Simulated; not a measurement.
All numbers below come from an electronic-structure code, DFT PBE, scalar-relativistic, plane waves, PAW. Settings: cutoff 420 eV, Γ-centred meshes spaced at most about 0.3 Å⁻¹, and about 0.25 Å⁻¹ or finer for metals (2π included), Gaussian smearing. No spin polarisation.

All energies are static (0 K, no zero-point motion).

Problem. Order these relaxed structures of InCu3O3 by energy, lowest first, with the energy over the lowest of them.
A.

Space group P4mm (No. 99). a = 4.322 Å, b = 4.322 Å, c = 4.495 Å, α = 90.00°, β = 90.00°, γ = 90.00°
```tsv
atom	site	symmetry	x	y	z
In	1a	4mm	0.0000	0.0000	0.1703
Cu	1b	4mm	0.5000	0.5000	0.0066
Cu	2c	2mm.	0.5000	0.0000	0.6641
O	2c	2mm.	0.5000	0.0000	0.1774
O	1a	4mm	0.0000	0.0000	0.6695
```

B.

Space group P6_3/mcm (No. 193). a = 5.983 Å, b = 5.983 Å, c = 5.777 Å, α = 90.00°, β = 90.00°, γ = 120.00°
```json
{"atom": "In", "site": "2b", "symmetry": "-3.m", "x": "0.0000", "y": "0.0000", "z": "0.0000"}
{"atom": "Cu", "site": "6f", "symmetry": "..2/m", "x": "0.0000", "y": "0.5000", "z": "0.0000"}
{"atom": "O", "site": "6g", "symmetry": "m2m", "x": "0.0000", "y": "0.7099", "z": "0.7500"}
```

Solution. B (0 meV/atom), A (11 meV/atom). Counting O atoms around Cu and In (those within 1.25 times the shortest such distance or 1.15 times the sum of covalent radii, 1.27 where that leaves under three): B has In 6, Cu 2; A has In 6, Cu 4. Both come from invented guesses. The lowest form computed isn't among them: it has space group R-3c (No. 167), 12.8 Å³/atom and lies 123 meV/atom below the best shown.

The k mesh leaves some 4 meV/atom of noise in the energy of each metallic cell. A magnetic state wasn't ruled out in cells without spin, among them P6_3/mcm. No Hubbard U is applied to the 3d shell of Cu. Cells relaxed within their symmetry can be saddle points. Some types were kept out of the candidates beforehand, so the set may lack a known form.
